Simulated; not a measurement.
**Cd2SeS: the cell at several levels of theory**

Aim: relax Cd2SeS, ordered on the rocksalt lattice (P4/mmm) with 4 atoms a cell with PBE and r2SCAN and see how far the functionals disagree on the cell. This is a trial cell built on a prototype, not taken from a measured structure, and it needn't be the compound's ground state.

Program: an electronic-structure code. PAW datasets, plane waves, zero pressure. No spin polarisation. The prototype was imposed, so other structures may be more stable.

### 1 The structure to begin with

This is the cell as the run starts from it, not yet at rest; its lengths are not the crystal's.

Space group P4/mmm (No. 123), tetragonal; a = 3.762 Å, c = 5.321 Å in the conventional setting, 18.83 Å³ an atom. Around S lie 6 Cd at 2.66 Å; around Cd lie 4 Se at 2.66 Å and 2 S at 2.66 Å; around Se lie 6 Cd at 2.66 Å; around Cd lie 4 S at 2.66 Å and 2 Se at 2.66 Å.

Structure file:

```cif
data_structure
_symmetry_space_group_name_H-M 'P4/mmm'
_symmetry_Int_Tables_number 123
_cell_length_a 3.7622
_cell_length_b 3.7622
_cell_length_c 5.3206
_cell_angle_alpha 90.000
_cell_angle_beta 90.000
_cell_angle_gamma 90.000
_cell_volume 75.31
loop_
_atom_site_label
_atom_site_type_symbol
_atom_site_symmetry_multiplicity
_atom_site_Wyckoff_symbol
_atom_site_fract_x
_atom_site_fract_y
_atom_site_fract_z
_atom_site_occupancy
S1 S 1 a 0.00000 0.00000 0.00000 1
Cd1 Cd 1 b 0.00000 0.00000 0.50000 1
Se1 Se 1 d 0.50000 0.50000 0.50000 1
Cd2 Cd 1 c 0.50000 0.50000 0.00000 1
```

### 2 Relaxing with PBE

Contents of input.yaml:

```yaml
crystal:
  lattice:
    - [3.7622146623, 0.0, 0.0]
    - [0.0, 3.7622146623, 0.0]
    - [0.0, 0.0, 5.320575]
  atoms:
    - { symbol: S, position: [0.0, 0.0, 0.0] }
    - { symbol: Cd, position: [0.0, 0.0, 0.5] }
    - { symbol: Se, position: [0.5, 0.5, 0.5] }
    - { symbol: Cd, position: [0.5, 0.5, 0.0] }
kpoints:
  mp_grid: { grid: [6, 6, 4] }
hamiltonian:
  xc: pbe
scf:
  occupations: { method: fermi_dirac, width: 0.02 }
relax:
  f_tol: 0.005
  cell: {}
```

After this run come: Relaxation with r2SCAN.

**Question.** What will these runs give? Wanted: for each run, a; c; volume; space group; SCF geometries.

The runs gave:

```
 level  a (Å)  c (Å)  volume (Å³/atom)  space group  SCF geometries
   PBE  3.974  5.622            22.199       P4/mmm               5
r2SCAN  3.944  5.568            21.651       P4/mmm               5
```

What this shows: The first relaxation changed the volume by +17.9 % from the start. The volume runs from r2SCAN (least) to PBE (most), a spread of 2.5 %, or 0.8 % in length if all axes shared it alike.

Wall-clock times with 4 atoms in the input: PBE relaxation, 19 s; r2SCAN relaxation, 56 s. They ran on 2 threads (processor not recorded). The times give a sense of scale, and aren't a controlled comparison. The program was a development build.
